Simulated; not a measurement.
# Cr: forces and stress of a distorted cell

System: elemental Cr built from a simple cubic lattice (four-atom cell) and then distorted, one atom being moved towards a neighbour.

Computed with DFT, PBE, all-electron full-potential LAPW, scalar-relativistic, point nucleus in a development build. Sampling: 1×3×3 Γ-centred mesh with 0.15 eV Fermi–Dirac smearing (a coarse mesh, not converged over the zone). For a metal, stress, forces and moments on so few k-points can be far from the converged ones. No spin polarisation. With Cr in the cell, a run with spin could end lower. Labels count atoms in the order given.

Lattice vectors (Å):
```
-4.7727  0.2353  4.5927
-0.0720  2.4206  2.3420
-2.4051  2.3937  0.0989
```

```tsv
atom	x	y	z (fractional)
Cr1	0.6717	0.4737	0.7120
Cr2	0.9252	0.9743	0.2052
Cr3	0.1726	0.5292	0.6855
Cr4	0.3963	0.9884	0.2632
```

Forces in eV/Å:
```
Cr1   0.044  0.367  0.362
Cr2   0.067  0.232 -0.151
Cr3  -0.107  0.035 -1.110
Cr4  -0.004 -0.634  0.899
```

Stress xx yy zz yz xz xy in GPa, positive in compression: 4.30 4.44 12.76 6.89 -3.12 -4.93.

```json
{
  "All-electron free energy E − TS (its zero hangs on the relativistic scheme and nucleus)": "-114379.289 eV",
  "Pressure": "7.17 GPa",
  "Largest force": "1.116 eV/Å"
}
```

Q: What does r2SCAN by all-electron PAW datasets generated for the cell without frozen cores, scalar-relativistic, point nucleus give for this geometry?

A: Beside PBE, the pressure drops by 5.33 GPa to 1.84 GPa, and the forces move by 0.243 eV/Å (r.m.s. over the atoms).

| atom | Fx (eV/Å) | Fy (eV/Å) | Fz (eV/Å) |
| --- | --- | --- | --- |
| Cr1 | 0.279 | 0.345 | 0.274 |
| Cr2 | -0.181 | 0.274 | -0.048 |
| Cr3 | 0.068 | -0.027 | -1.252 |
| Cr4 | -0.166 | -0.592 | 1.026 |

Q: Now LDA (PW92) by all-electron full-potential LAPW, scalar-relativistic, point nucleus at the same geometry. How do the results move?

A: Beside PBE, the pressure falls by 14.66 GPa to -7.49 GPa, and the forces move by 0.227 eV/Å (r.m.s. over the atoms).

Forces (eV/Å): Cr1 (-0.020, 0.312, 0.427); Cr2 (0.107, 0.144, -0.230); Cr3 (-0.110, 0.097, -0.813); Cr4 (0.023, -0.553, 0.616).
